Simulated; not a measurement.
**twin(10-11) boundary in hcp Co with Ta (substitutional): structure and resistance**

Wanted: what the twin(10-11) boundary in hcp Co with Ta (substitutional) costs an interconnect.

Program: an electronic-structure code. Level of theory: plane-wave DFT, PBE, PAW files, collinear spin; relaxation of a bicrystal slab with its lowest layers held; PAW set soft_1, in the first sound run; inputs show where later runs differ. Results are calculated unless marked as measured.

## (1) The structure

The cell holds 20 atoms: 19 Co and 1 Ta. Its edges and angles: a = 4.796 Å, b = 2.505 Å, c = 28.889 Å, α = 90.0°, β = 90.0°, γ = 74.9°. It derives from Co. built on the (1 0 1) plane; 2 overlapping atoms removed and the grains opened by 0 Å. Vacuum lies along c.

## (2) Relaxing the bicrystal

The boundary is built by mirroring the lower grain in the boundary plane and removing any atoms that overlap; then the Ta is put in at the boundary. A thin bicrystal slab is relaxed first, with the lowest layers held and the upper grain free to shift and open.

Contents of input.yaml:

```yaml
crystal:
  lattice:
    - [4.7957693491, 0.0, 0.0]
    - [0.6544340129, 2.4184179297, 0.0]
    - [0.0, 0.0, 28.8887866852]
  atoms:
    - { symbol: Co, position: [0.6287194994, 0.477306917, 0.1730775354], spin: 2.0 }
    - { symbol: Co, position: [0.0921061869, 0.7456135732, 0.1841352036], spin: 2.0 }
    - { symbol: Co, position: [0.4090396245, 0.0871468544, 0.2394235449], spin: 2.0 }
    - { symbol: Co, position: [0.8724263121, 0.3554535106, 0.2504812132], spin: 2.0 }
    - { symbol: Co, position: [0.1893597497, 0.6969867919, 0.3057695544], spin: 2.0 }
    - { symbol: Co, position: [0.6527464372, 0.965293448, 0.3168272227], spin: 2.0 }
    - { symbol: Co, position: [0.9696798748, 0.3068267293, 0.3721155639], spin: 2.0 }
    - { symbol: Co, position: [0.4330665624, 0.5751333854, 0.3831732322], spin: 2.0 }
    - { symbol: Co, position: [0.75, 0.9166666667, 0.4384615735], spin: 2.0 }
    - { symbol: Ta, position: [0.2133866875, 0.1849733228, 0.4495192417] }
    - { symbol: Co, position: [0.4330665624, 0.5751333854, 0.5158652512], spin: 2.0 }
    - { symbol: Co, position: [0.9696798748, 0.3068267293, 0.5269229195], spin: 2.0 }
    - { symbol: Co, position: [0.6527464372, 0.965293448, 0.5822112607], spin: 2.0 }
    - { symbol: Co, position: [0.1893597497, 0.6969867919, 0.593268929], spin: 2.0 }
    - { symbol: Co, position: [0.8724263121, 0.3554535106, 0.6485572702], spin: 2.0 }
    - { symbol: Co, position: [0.4090396245, 0.0871468544, 0.6596149385], spin: 2.0 }
    - { symbol: Co, position: [0.0921061869, 0.7456135732, 0.7149032798], spin: 2.0 }
    - { symbol: Co, position: [0.6287194994, 0.477306917, 0.725960948], spin: 2.0 }
    - { symbol: Co, position: [0.3117860617, 0.1357736357, 0.7812492893], spin: 2.0 }
    - { symbol: Co, position: [0.8483993742, 0.8674669796, 0.7923069575], spin: 2.0 }
magnetization:
  spin_polarized: true
kpoints:
  mp_grid: { grid: [10, 10, 1] }
hamiltonian:
  xc: pbe
  pseudopotentials: { kind: paw, paw: { folder: soft_1 } }
scf:
  occupations: { method: fermi_dirac, width: 0.1 }
relax:
  f_tol: 0.03
  max_steps: 80
  constraints: [{ sites: [0, 1, 2, 3] }]
```

Run with:

```
dft run input.yaml --threads 4 --pin off --max-ram 15360MiB --backend cpu --events-out ev --progress --plain --runs-dir out
```

Numbers of over 12 decimals in the logs are rounded to 6 here.

The program printed:

```text
Engine: dft, aarch64-unknown-linux-gnu
Pseudopotentials: kind: paw
Pseudopotential: Co, paw, valence charge 17, recommended cutoff 420 eV (normal), soft_1/Co.paw
Pseudopotential: Ta, paw, valence charge 13, recommended cutoff 420 eV (normal), soft_1/Ta.paw
Functional definition: PBE
  parameter kappa = 0.804
  parameter beta = 0.066725
  exchange = pbe_x(kappa = kappa, mu = beta*pi^2/3)
  correlation = pbe_c(beta = beta)
Crystal: 20 atoms, lattice volume = 335.057 Å³
Basis set: ecut = 420 eV, 6471 PW (Γ), exchange–correlation on 72×36×400 points (8 copies of the dense FFT grid, shifted against one another)
Bands: 225, of which v1, the nominal top of the filled ones, is band 168 counted from 1 (167 counted from 0)
Symmetry: 2 space group operations
Space group: Cm (ITA 8), of the structure as read, at distance tolerance 6.9e-5 Å
Magnetic group: BNS 8.32 (UNI 39), of the structure as read, at distance tolerance 6.9e-5 Å
k-points: 31 of 100 (time reversal used)
Non-local potential: Co, projectors of the file, l = 0: 3, l = 1: 2, l = 2: 3, l = 3: 1
Non-local potential: Ta, projectors of the file, l = 0: 3, l = 1: 2, l = 2: 2, l = 3: 1
PAW form: soft (Blöchl's): semilocal exchange-correlation on the pseudo side does not see the compensation charge
PAW one-centre angular grid: Co, 590 points (default); XC on 64 Gauss nodes
PAW one-centre angular grid: Ta, 590 points (default); XC on 64 Gauss nodes
Initial density: superposition of atomic densities (neutral atoms: chi_scale 0, normalization atom)
Starting moments: Σ|m| = 38 μB on 19 of 20 sites
Initial wavefunctions: pseudopotential atomic-orbital guess
Functional: x = pbe(κ = 0.804, μ = 0.219515), c = pbe(β = 0.066725)
SCF iter   1: F=—  HF=-107319.250658 eV  |F-HF|=—  |Δ(HF+E_count)|=         —  Δρ=5.27e-2 (↑2.87e-2 ↓5.27e-2)  dr2=7.74e1  dr2_m=1.49e0  M=34.566 μB ∫|m|=36.249 μB  β_m=0.30  ethr=3.10e-3  ⟨swp⟩=6.6  Hψ=54549  notcnv=0  defer=1096
Mixer restart at iter 1: flushing history
preconditioner: auto → LDOS  [metal: Δε(μ)=0.001 eV  Ē_g=7.721 eV  σ=0.100 eV  W_gap=0.00  n_scr=100 (ndim 8)  ℏωp=26.9 eV  f_vac=0.290  D(μ)=21.38/eV (n_scr^D=246)]
spin=Collinear: LDOS preconditioning applied to the charge; magnetization (m = ρ↑ − ρ↓) channel mixes plain (no charge-response kernel on spin).
SCF iter   2: F=—  HF=-107313.468186 eV  |F-HF|=—  |Δ(HF+E_count)|=    5.78e0  Δρ=2.55e-2 (↑2.55e-2 ↓1.90e-2)  dr2=2.10e1  dr2_m=8.69e-1  M=33.815 μB ∫|m|=36.056 μB  β_m=0.32  ethr=3.10e-3  ⟨swp⟩=2.5  Hψ=23162  notcnv=0  defer=1556
SCF iter   3: F=—  HF=-107319.098648 eV  |F-HF|=—  |Δ(HF+E_count)|=    5.63e0  Δρ=1.40e-2 (↑1.20e-2 ↓1.40e-2)  dr2=5.15e0  dr2_m=3.19e-1  M=32.820 μB ∫|m|=35.432 μB  β_m=0.40  ethr=3.10e-3  ⟨swp⟩=2.2  Hψ=16862  notcnv=0  defer=1553
SCF iter   4: F=—  HF=-107324.148271 eV  |F-HF|=—  |Δ(HF+E_count)|=    5.05e0  Δρ=1.05e-2 (↑6.97e-3 ↓1.05e-2)  dr2=1.77e-1  dr2_m=2.05e-1  M=31.425 μB ∫|m|=34.752 μB  β_m=0.70  ethr=1.53e-3  ⟨swp⟩=2.5  Hψ=20062  notcnv=0  defer=1553
SCF iter   5: F=—  HF=-107325.734730 eV  |F-HF|=—  |Δ(HF+E_count)|=         —  Δρ=2.17e-2 (↑6.73e-3 ↓2.17e-2)  dr2=8.42e-1  dr2_m=5.59e-1  M=29.546 μB ∫|m|=33.085 μB  β_m=0.70  ethr=5.26e-5  ⟨swp⟩=2.5  Hψ=28920  notcnv=0  defer=1593
SCF iter   6: F=—  HF=-107325.346274 eV  |F-HF|=—  |Δ(HF+E_count)|=   3.88e-1  Δρ=5.46e-3 (↑5.46e-3 ↓5.10e-3)  dr2=3.98e-1  dr2_m=3.13e-2  M=28.817 μB ∫|m|=32.637 μB  β_m=0.66  ethr=5.26e-5  ⟨swp⟩=2.4  Hψ=25378  notcnv=0  defer=1605
SCF iter   7: F=—  HF=-107325.540447 eV  |F-HF|=—  |Δ(HF+E_count)|=   1.94e-1  Δρ=5.83e-3 (↑5.83e-3 ↓4.31e-3)  dr2=2.25e-1  dr2_m=8.17e-3  M=29.034 μB ∫|m|=32.643 μB  β_m=0.69  ethr=5.26e-5  ⟨swp⟩=2.1  Hψ=27528  notcnv=0  defer=1668
SCF iter   8: F=—  HF=-107325.660829 eV  |F-HF|=—  |Δ(HF+E_count)|=   1.20e-1  Δρ=3.96e-3 (↑3.96e-3 ↓2.86e-3)  dr2=8.32e-2  dr2_m=6.72e-3  M=29.202 μB ∫|m|=32.656 μB  β_m=0.71  ethr=5.26e-5  ⟨swp⟩=2.1  Hψ=23532  notcnv=0  defer=1672
SCF iter   9: F=—  HF=-107325.650836 eV  |F-HF|=—  |Δ(HF+E_count)|=   9.99e-3  Δρ=1.71e-3 (↑1.71e-3 ↓1.07e-3)  dr2=2.66e-2  dr2_m=1.05e-3  M=29.207 μB ∫|m|=32.632 μB  β_m=0.57  ethr=2.48e-5  ⟨swp⟩=2.0  Hψ=24235  notcnv=0  defer=1672
SCF iter  10: F=—  HF=-107325.647489 eV  |F-HF|=—  |Δ(HF+E_count)|=   3.35e-3  Δρ=5.82e-4 (↑5.82e-4 ↓4.40e-4)  dr2=3.82e-3  dr2_m=1.44e-4  M=29.210 μB ∫|m|=32.618 μB  β_m=0.48  ethr=7.92e-6  ⟨swp⟩=3.2  Hψ=28226  notcnv=0  defer=1672
SCF iter  11: F=—  HF=-107325.647208 eV  |F-HF|=—  |Δ(HF+E_count)|=   2.81e-4  Δρ=1.61e-4 (↑1.61e-4 ↓1.24e-4)  dr2=2.30e-4  dr2_m=4.45e-5  M=29.220 μB ∫|m|=32.612 μB  β_m=0.61  ethr=1.14e-6  ⟨swp⟩=2.1  Hψ=18552  notcnv=0  defer=1672
SCF iter  12: F=—  HF=-107325.647236 eV  |F-HF|=—  |Δ(HF+E_count)|=   2.81e-5  Δρ=9.64e-5 (↑9.41e-5 ↓9.64e-5)  dr2=7.80e-5  dr2_m=1.90e-5  M=29.221 μB ∫|m|=32.607 μB  β_m=0.61  ethr=6.85e-8  ⟨swp⟩=2.0  Hψ=21172  notcnv=0  defer=1672
SCF iter  13: F=—  HF=-107325.647233 eV  |F-HF|=—  |Δ(HF+E_count)|=   3.29e-6  Δρ=4.40e-5 (↑2.57e-5 ↓4.40e-5)  dr2=1.21e-5  dr2_m=1.76e-6  M=29.219 μB ∫|m|=32.603 μB  β_m=0.65  ethr=2.32e-8  ⟨swp⟩=2.0  Hψ=19255  notcnv=0  defer=1671
SCF iter  14: F=—  HF=-107325.647235 eV  |F-HF|=—  |Δ(HF+E_count)|=   2.42e-6  Δρ=6.04e-5 (↑3.91e-5 ↓6.04e-5)  dr2=3.98e-5  dr2_m=9.51e-7  M=29.219 μB ∫|m|=32.602 μB  β_m=0.52  ethr=3.60e-9  ⟨swp⟩=2.8  Hψ=25706  notcnv=0  defer=1672
SCF iter  15: F=-107325.647224 eV  HF=-107325.647233 eV  |F-HF|=8.68e-6  |Δ(HF+E_count)|=   2.42e-6  Δρ=2.22e-5 (↑8.75e-6 ↓2.22e-5)  dr2=9.13e-6  dr2_m=2.46e-7  M=29.219 μB ∫|m|=32.602 μB  ethr=3.60e-9  ⟨swp⟩=2.9  Hψ=46473  notcnv=0
SCF 1 converged in 15 iterations: F = -107325.647224 eV  dr2 = 9.13e-6
  greatest PAW one-centre occupation: 1.001 electrons in one spin orbital (limit 2), on the Co atom at site 0 (counted from 0), in its partial waves of l = 1
relax step   1: F+E_penalty+E_count = -107325.64722385 eV  Δ(F+E_penalty+E_count) = +0.000e0 eV  max|allowed force component| = 1.209e0 eV/Å  Δτ_max = 0.0000 Å  (15 SCF iters, dr2 threshold 2.25e-5 eV, accepted)
Initial density: handed on by an earlier stage of this run
Starting moments: Σ|m| = 38 μB on 19 of 20 sites; this step starts from the density that it was given
Initial wavefunctions: those handed on with the density
iter 1 solved again at ethr=1.73e-4 eV; its pass at ethr=3.10e-3 eV (dr2=5.80e-1 eV) is discarded
SCF iter   1: F=—  HF=-107325.831014 eV  |F-HF|=—  |Δ(HF+E_count)|=         —  Δρ=8.04e-3 (↑7.16e-3 ↓8.04e-3)  dr2=5.70e-1  dr2_m=1.49e-1  M=29.294 μB ∫|m|=32.672 μB  β_m=0.30  ethr=1.73e-4  ⟨swp⟩=1.1  Hψ=49638  notcnv=0  defer=1639
[...]
relax step   4: F+E_penalty+E_count = -107326.01534881 eV  Δ(F+E_penalty+E_count) = -2.324e-2 eV  max|allowed force component| = 4.487e-2 eV/Å  Δτ_max = 0.1281 Å  (10 SCF iters, dr2 threshold 5.22e-6 eV, accepted)
[...]
relax step   5: F+E_penalty+E_count = -107326.01685709 eV  Δ(F+E_penalty+E_count) = -1.508e-3 eV  max|allowed force component| = 7.980e-3 eV/Å  Δτ_max = 0.0318 Å  (12 SCF iters, accepted)
SCF iter   1: F=—  HF=-107326.010506 eV  |F-HF|=—  |Δ(HF+E_count)|=         —  Δρ=2.20e-3 (↑2.20e-3 ↓2.11e-3)  dr2=1.31e-2  dr2_m=1.01e-2  M=29.552 μB ∫|m|=32.899 μB  β_m=0.65  ethr=8.13e-5  ⟨swp⟩=4.5  Hψ=33920  notcnv=0  defer=1643
preconditioner: auto → LDOS  [metal: Δε(μ)=0.005 eV  Ē_g=7.649 eV  σ=0.100 eV  W_gap=0.01  n_scr=38 (ndim 8)  ℏωp=26.9 eV  f_vac=0.302  D(μ)=21.32/eV (n_scr^D=246)]
spin=Collinear: LDOS preconditioning applied to the charge; magnetization (m = ρ↑ − ρ↓) channel mixes plain (no charge-response kernel on spin).
SCF iter   2: F=—  HF=-107326.016507 eV  |F-HF|=—  |Δ(HF+E_count)|=   6.00e-3  Δρ=8.38e-4 (↑8.38e-4 ↓7.55e-4)  dr2=1.34e-2  dr2_m=1.43e-3  M=29.535 μB ∫|m|=32.890 μB  β_m=0.56  ethr=3.90e-6  ⟨swp⟩=2.1  Hψ=22116  notcnv=0  defer=1644
SCF iter   3: F=—  HF=-107326.017432 eV  |F-HF|=—  |Δ(HF+E_count)|=   9.24e-4  Δρ=5.56e-4 (↑5.56e-4 ↓4.50e-4)  dr2=2.92e-3  dr2_m=4.02e-4  M=29.539 μB ∫|m|=32.891 μB  β_m=0.53  ethr=3.90e-6  ⟨swp⟩=2.0  Hψ=18196  notcnv=0  defer=1643
SCF iter   4: F=—  HF=-107326.017417 eV  |F-HF|=—  |Δ(HF+E_count)|=   1.42e-5  Δρ=1.69e-4 (↑1.69e-4 ↓1.34e-4)  dr2=8.52e-4  dr2_m=2.47e-5  M=29.536 μB ∫|m|=32.889 μB  β_m=0.46  ethr=8.70e-7  ⟨swp⟩=2.4  Hψ=20701  notcnv=0  defer=1644
SCF iter   5: F=—  HF=-107326.017377 eV  |F-HF|=—  |Δ(HF+E_count)|=   4.06e-5  Δρ=5.40e-5 (↑5.03e-5 ↓5.40e-5)  dr2=2.53e-5  dr2_m=4.96e-6  M=29.536 μB ∫|m|=32.889 μB  β_m=0.48  ethr=2.54e-7  ⟨swp⟩=1.7  Hψ=16534  notcnv=0  defer=1644
SCF iter   6: F=—  HF=-107326.017381 eV  |F-HF|=—  |Δ(HF+E_count)|=   4.16e-6  Δρ=3.45e-5 (↑3.45e-5 ↓2.13e-5)  dr2=2.14e-6  dr2_m=1.94e-6  M=29.536 μB ∫|m|=32.890 μB  β_m=0.52  ethr=7.54e-9  ⟨swp⟩=2.8  Hψ=25872  notcnv=0  defer=1644
SCF iter   7: F=—  HF=-107326.017382 eV  |F-HF|=—  |Δ(HF+E_count)|=   1.35e-6  Δρ=1.30e-5 (↑1.25e-5 ↓1.30e-5)  dr2=1.82e-6  dr2_m=3.04e-7  M=29.536 μB ∫|m|=32.890 μB  β_m=0.51  ethr=6.36e-10  ⟨swp⟩=2.7  Hψ=26907  notcnv=0  defer=1644
SCF iter   8: F=—  HF=-107326.017382 eV  |F-HF|=—  |Δ(HF+E_count)|=   1.67e-7  Δρ=6.78e-6 (↑6.08e-6 ↓6.78e-6)  dr2=1.18e-6  dr2_m=5.48e-8  M=29.537 μB ∫|m|=32.890 μB  β_m=0.49  ethr=5.42e-10  ⟨swp⟩=2.2  Hψ=20839  notcnv=0  defer=1644
SCF iter   9: F=—  HF=-107326.017382 eV  |F-HF|=—  |Δ(HF+E_count)|=   2.64e-8  Δρ=2.95e-6 (↑2.95e-6 ↓2.21e-6)  dr2=5.25e-8  dr2_m=1.60e-8  M=29.537 μB ∫|m|=32.890 μB  β_m=0.51  ethr=3.51e-10  ⟨swp⟩=2.2  Hψ=19668  notcnv=0  defer=1644
SCF iter  10: F=—  HF=-107326.017382 eV  |F-HF|=—  |Δ(HF+E_count)|=   2.18e-8  Δρ=3.68e-6 (↑1.69e-6 ↓3.68e-6)  dr2=1.51e-7  dr2_m=6.85e-9  M=29.537 μB ∫|m|=32.890 μB  β_m=0.62  ethr=1.56e-11  ⟨swp⟩=3.1  Hψ=25754  notcnv=0  defer=1644
SCF iter  11: F=-107326.017382 eV  HF=-107326.017382 eV  |F-HF|=1.60e-8  |Δ(HF+E_count)|=  4.95e-10  Δρ=1.46e-6 (↑9.92e-7 ↓1.46e-6)  dr2=1.58e-8  dr2_m=1.63e-9  M=29.537 μB ∫|m|=32.890 μB  ethr=1.56e-11  ⟨swp⟩=2.3  Hψ=42704  notcnv=0
SCF 6 converged in 11 iterations: F = -107326.017382 eV  dr2 = 1.58e-8
relax step   6: F+E_penalty+E_count = -107326.01738243 eV  Δ(F+E_penalty+E_count) = -5.253e-4 eV  max|allowed force component| = 7.105e-3 eV/Å  Δτ_max = 0.0357 Å  (11 SCF iters, accepted)
SCF converged after 11 iterations
Magnetization: 29.5369 μB (182.7684 up, 153.2316 down)
Absolute magnetization: 32.9202 μB (∫|ρ↑−ρ↓|, with the PAW one-centre terms)
Spin contamination: 0.6527 ħ² per cell (⟨S²⟩ above its minimum at these occupations)
Per-site moments (μB) at R_I (Å): [(1.888574, 1.033141), (1.823329, 1.033141), (1.731754, 1.010223), (1.749042, 1.022501), (1.701388, 1.016095), (1.683123, 1.010223), (1.426231, 0.987681), (1.348969, 0.987681), (0.968354, 0.999784), (-0.150241, 0.999784), (1.346340, 0.987015), (1.427374, 0.987015), (1.694190, 1.007505), (1.697531, 1.017122), (1.706659, 1.020732), (1.715531, 1.007505), (1.733283, 0.989966), (1.712163, 1.011997), (1.807292, 1.011997), (1.860360, 0.989966)]
Free energy (F): -107326.017382 eV
Harris-Foulkes:  -107326.017382 eV  (|F-HF|=1.60e-8)
Internal energy: -107325.304792 eV  (E = F + TS)
E sigma→0 (E₀):  -107325.661087 eV
Entropy (-TS):   -0.712590 eV (-35.630 meV/atom)
Fermi energy:    11.023241 eV
--- Per-component energies (eV) ---
  E_band       = -7309.356669
  E_kinetic    = 5935.758552
  E_local      = -493204.167043  (includes V_loc(G=0)·N_el)
  E_nonlocal   = 8253.327151
  E_hartree    = 242417.325351
  E_xc         = -2067.490855
  E_vxc        = -2480.529696  (∫ρ·V_xc dr)
  E_paw        = -38172.514589  (= ΣΔE_a)
  E_vpaw       = -10648.391477  (= ΣTr[D̂ρ^β])
  E_aug_tail   = -0.000071  (compensation charges beyond the density's cutoff)
  E_ewald      = 169512.456711
  E_smearing   = -0.712590  (= −TS)
  E_closure    = -0.000000  (closes the sum)
  Σ components = -107326.017382   (vs F -107326.017382, Δ=0.00e0)
--- Forces (eV/Å), atoms counted from 1 ---
  atom   1  Co    -0.03936491     0.01065231     0.46197534
  atom   2  Co     0.11361748    -0.03074536     0.24902294
  atom   3  Co    -0.05266710     0.01425194    -0.30809747
  atom   4  Co    -0.01499866     0.00405870    -0.40602157
  atom   5  Co     0.00165684    -0.00044835    -0.00019728
  atom   6  Co     0.00032684    -0.00008844    -0.00311426
  atom   7  Co    -0.00389733     0.00105463     0.00710502
  atom   8  Co     0.00407933    -0.00110388    -0.00535065
  atom   9  Co    -0.00547519     0.00148161    -0.00193348
  atom  10  Ta     0.00157974    -0.00042748    -0.00278844
  atom  11  Co     0.00427663    -0.00115728     0.00708515
  atom  12  Co    -0.00004204     0.00001138    -0.00236531
  atom  13  Co    -0.00461120     0.00124781     0.00411958
  atom  14  Co    -0.00296072     0.00080118    -0.00038302
  atom  15  Co    -0.00022761     0.00006159     0.00458465
  atom  16  Co     0.00230873    -0.00062475     0.00168327
  atom  17  Co    -0.00020832     0.00005637    -0.00453135
  atom  18  Co    -0.00173864     0.00047048    -0.00188125
  atom  19  Co    -0.00123625     0.00033454     0.00000844
  atom  20  Co    -0.00042572     0.00011520     0.00107016
  max |Σ_I F_I| component: 9.52e-6 eV/Å
--- Relaxed structure (6 steps of the walk, 6 accepted, 0 SCFs on fresh bases) ---
  F+E_penalty+E_count = -107326.01738243 eV   max|allowed force component| = 7.105e-3 eV/Å
  atoms:
    - { symbol: Co, position: [0.628719, 0.477307, 0.173078] }
    - { symbol: Co, position: [0.092106, 0.745614, 0.184135] }
    - { symbol: Co, position: [0.409040, 0.087147, 0.239424] }
    - { symbol: Co, position: [0.8724263121, 0.355454, 0.2504812132] }
    - { symbol: Co, position: [0.186111, 0.698611, 0.306061] }
    - { symbol: Co, position: [0.647148, 0.968093, 0.315126] }
    - { symbol: Co, position: [0.954499, 0.314417, 0.370660] }
    - { symbol: Co, position: [0.441227, 0.571053, 0.380889] }
    - { symbol: Co, position: [0.708852, 0.937241, 0.448556] }
    - { symbol: Ta, position: [0.185289, 0.199022, 0.448760] }
    - { symbol: Co, position: [0.443047, 0.570143, 0.516453] }
    - { symbol: Co, position: [0.955863, 0.313735, 0.526816] }
    - { symbol: Co, position: [0.649653, 0.966840, 0.582310] }
    - { symbol: Co, position: [0.188055, 0.697639, 0.591390] }
    - { symbol: Co, position: [0.875449, 0.353942, 0.647109] }
    - { symbol: Co, position: [0.411198, 0.086068, 0.657729] }
    - { symbol: Co, position: [0.096814, 0.743260, 0.713175] }
    - { symbol: Co, position: [0.633622, 0.474856, 0.723498] }
    - { symbol: Co, position: [0.325920, 0.128706, 0.777353] }
    - { symbol: Co, position: [0.859048, 0.862143, 0.786997] }
```

Wall time 30 min (4 threads of Arm Neoverse V1, shared host); peak memory 4 GiB.

The steps of the relaxation:

```
step  energy less that of the first step (eV)  largest force component (eV/Å)
   1                                   0.0000                          1.2090
   2                                  -0.2202                          0.5994
   3                                  -0.3449                          0.2081
   4                                  -0.3681                          0.0449
   5                                  -0.3696                          0.0080
   6                                  -0.3702                          0.0071
```

Forces are held to the 2 operations that the run works with; a distortion that breaks them can't arise in this run.

The atoms that moved most (Å):

```
atom      dx      dy      dz  length
 Co9  -0.184   0.050   0.292   0.348
Co20   0.048  -0.013  -0.153   0.161
Ta10  -0.126   0.034  -0.022   0.132
Co19   0.063  -0.017  -0.113   0.130
 Co7  -0.068   0.018  -0.042   0.082
 Co8   0.036  -0.010  -0.066   0.076
Co18   0.022  -0.006  -0.071   0.075
Co12  -0.062   0.017  -0.003   0.064
```

This step gave:

```yaml
free_energy: -107326.0174 eV
energy_at_zero_smearing: -107325.6611 eV
fermi_energy: 11.02 eV
magnetization: 29.54 μB
absolute_magnetization: 32.92 μB
```

The largest force component on a free atom ends at 0.0071 eV/Å, under the tolerance of 0.03, after 6 steps.

[end of part 1 of 2]

[Logs are printed without paths, hosts, clocks, repeated set-up lines and the standing remarks that a program may print on its own settings, such as how far it seeks lower states.]

[Hosts, paths, dates, database ids (printed as entryN), source tags and the programs' standing remarks are cut or masked in the printed files.]
